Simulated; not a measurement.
**A plane-wave run on CdSnO3**

Input file of the program:

```yaml
crystal:
  lattice:
    - [2.693586, 4.665428, 0.0]
    - [-2.693586, 4.665428, 0.0]
    - [0.0, -3.110282, 5.258833]
  atoms:
    - { symbol: O, position: [0.5621, 0.9638, 0.7149] }
    - { symbol: O, position: [0.189, 0.5621, 0.7149] }
    - { symbol: O, position: [0.9638, 0.189, 0.7149] }
    - { symbol: O, position: [0.4379, 0.0362, 0.2851] }
    - { symbol: O, position: [0.811, 0.4379, 0.2851] }
    - { symbol: O, position: [0.0362, 0.811, 0.2851] }
    - { symbol: Cd, position: [0.36694, 0.36694, 0.10082] }
    - { symbol: Cd, position: [0.63306, 0.63306, 0.89918] }
    - { symbol: Sn, position: [0.15927, 0.15927, 0.47781] }
    - { symbol: Sn, position: [0.84073, 0.84073, 0.52219] }
  symmetry: { tolerance: 0.0003 }
kpoints:
  mp_grid: { grid: [6, 6, 6], shift: [0, 0, 0] }
magnetization:
  spin_polarized: false
scf:
  occupations: { method: fermi_dirac }
  lower_state_search: "off"
  max_iter: 200
hamiltonian:
  pseudopotentials: { kind: paw }
  xc: pbe
basis:
  ecutwfc: 420
  fft_grid_basis: typed
output:
  forces: true
  stress: true
  eigenvalues: true
  bader: true
  populations: true
  elf: true
  write_potential: true
  volumetric_format: npy
  dos:
    e_range: [-12, 8]
    de: 0.05
    projected: { site_lists: { Cd: [Cd], O: [O], Sn: [Sn] } }
checkpoint:
  read: saved_state
```

The saved state is an earlier solution for the same cell, perhaps on another mesh. 

Excerpt of what it printed:

```
Warning: crystal.lattice misses the space group found at crystal.symmetry.tolerance 3.0e-4 in a digit that the deck types, which is why this is a warning: making the lattice exact moves one of its numbers by a whole unit of that number's last typed decimal, or more. The operation that it misses by the most changes a squared length by the fraction 1.10e-6.
Pseudopotentials: kind: paw
Pseudopotential: O, paw, valence charge 6, recommended cutoff 420 eV (normal), O.paw
Pseudopotential: Cd, paw, valence charge 20, recommended cutoff 420 eV (normal), Cd.paw
Pseudopotential: Sn, paw, valence charge 14, recommended cutoff 420 eV (normal), Sn.paw
Functional definition: PBE
  exchange = pbe_x(kappa = kappa, mu = beta*pi^2/3)
  correlation = pbe_c(beta = beta)
Crystal: 10 atoms, lattice volume = 132.173 Å³
Basis set: ecut = 420 eV, 2597 PW (Γ), exchange–correlation on 80×80×90 points (8 copies of the dense FFT grid, shifted against one another)
Bands: 63, of which v1, the nominal top of the filled ones, is band 52 counted from 1 (51 counted from 0)
Symmetry: 6 space group operations
Space group: R-3 (ITA 148), of the structure as read, at distance tolerance 1.5e-3 Å
k-points: 40 of 216
Initial density: read from a saved state, or passed on in memory by an earlier SCF of this step, an earlier step, the calling program or the single point that the run made first
Functional: x = pbe(κ = 0.804, μ = 0.2195), c = pbe(β = 0.0667)
Free energy (F): -31960.2762 eV
Harris-Foulkes:  -31960.2762 eV  (|F-HF|=1.23e-7)
Internal energy: -31960.2759 eV  (E = F + TS)
E sigma→0 (E₀):  -31960.2761 eV
Entropy (-TS):   -0.0003 eV (-0.030 meV/atom)
Fermi energy:    10.0578 eV
--- Per-component energies (eV) ---
  E_band       = -958.7181
  E_kinetic    = 2448.0679
  E_local      = -9987.9049  (includes V_loc(G=0)·N_el)
  E_nonlocal   = 303.2919
  E_hartree    = 4761.7677
  E_xc         = -1555.9434
  E_vxc        = -1195.4088  (∫ρ·V_xc dr)
  E_paw        = -17417.2825  (= ΣΔE_a)
  E_vpaw       = -2050.3068  (= ΣTr[D̂ρ^β])
  E_aug_tail   = 0.0146  (compensation charges beyond the density's cutoff)
  E_ewald      = -10512.2872
  E_smearing   = -0.0003  (= −TS)
--- Forces (eV/Å), atoms counted from 1 ---
  atom   1  O      0.0390    -1.4387     1.8108
  atom   2  O      1.2264     0.7531     1.8108
  atom   3  O     -1.2654     0.6855     1.8108
  atom   4  O     -0.0390     1.4387    -1.8108
  atom   5  O     -1.2264    -0.7531    -1.8108
  atom   6  O      1.2654    -0.6855    -1.8108
  atom   7  Cd     0.0000     0.0000     0.1327
  atom   8  Cd     0.0000     0.0000    -0.1327
  atom   9  Sn     0.0000     0.0000     0.1915
  atom  10  Sn     0.0000     0.0000    -0.1915
--- Stress (GPa, compression-positive) ---
       13.0754       0.0000       0.0000
        0.0000      13.0754       0.0000
        0.0000       0.0000       8.2808
  P = ⅓ Tr σ = 11.4772 GPa (114.772 kbar)
--- Löwdin populations: 10 sites ---
  site symbol       q [e]
     0      O      6.9359
     1      O      6.9359
     2      O      6.9359
     3      O      6.9359
     4      O      6.9359
     5      O      6.9359
     6     Cd     18.5647
     7     Cd     18.5647
     8     Sn     12.3157
     9     Sn     12.3157
  spilling = 0.0060 (of n_electrons = 104.0000)
```

Origin: a known structure type with other elements, at an estimated volume, so it need not be a known compound. Caveats: atoms or cell far from equilibrium.

The run behind this (10 atoms in its input) took 1.8 min of wall time on one thread (processor not recorded). The program was a development build.
